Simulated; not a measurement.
Computed with an electronic-structure code, DFT PBE, scalar-relativistic, plane waves, PAW. All cells share a 420 eV cutoff and Γ-centred k meshes spaced at most about 0.3 Å⁻¹ (about 0.25 or finer for metals, 2π included). No spin polarisation in the final relaxations.

All energies are static (0 K, no zero-point motion).

Two relaxed structures of Ta₃Ge:

A. Space group P4/mmm (No. 123), tetragonal, a = 3.422 Å, c = 5.953 Å. Ta on a site of symmetry 4/mmm is surrounded by 8 Ta at 2.87 Å, 2 Ge at 2.98 Å and 4 Ta at 3.42 Å; Ta on a site of symmetry 4mm has 4 Ge at 2.81 Å, 5 Ta at 2.85–2.87 Å, 1 Ta at 3.10 Å and 4 Ta at 3.42 Å; Ge has 10 Ta at 2.81–2.98 Å and 4 Ge at 3.42 Å.

B. Space group Fm-3m (No. 225), cubic, a = 6.532 Å. Around Ta on a site of symmetry -43m lie 4 Ge at 2.83 Å, 4 Ta at 2.83 Å and 6 Ta at 3.27 Å; Ta on a site of symmetry m-3m is surrounded by 8 Ta at 2.83 Å and 6 Ge at 3.27 Å; Ge has 8 Ta at 2.83 Å and 6 Ta at 3.27 Å.

Task: Which is lower in energy, and by how much?

Result: A is lower, by 280 meV/atom. A has space group P4/mmm (No. 123), 17.4 Å³/atom and no gap on its mesh; B has the BiF3 (D0_3) type, space group Fm-3m (No. 225), 17.4 Å³/atom and no gap. Counting Ta atoms around Ge (those within 1.25 times the shortest such distance or 1.15 times the sum of covalent radii; a plus sign parts nearer from farther groups), A has Ge 10 and B has Ge 8+6. Both come from invented guesses.

These runs have no spin–orbit coupling, which can matter for Ta. With atoms moved at random, P4/mmm came back. Other cells relaxed within their symmetry can be saddle points.

Time and hardware: of two of the runs behind this (PBE cell relaxation; inputs of 4 atoms), the shorter took 38 s of wall time and the longer 81 s, on one thread of Arm Neoverse V2. Launch command: `dft run input.yaml --threads 1 --pin off --max-ram 2560MiB --backend cpu --events-out ev --progress --plain --runs-dir out`. The hosts were shared, and the program was a development build.
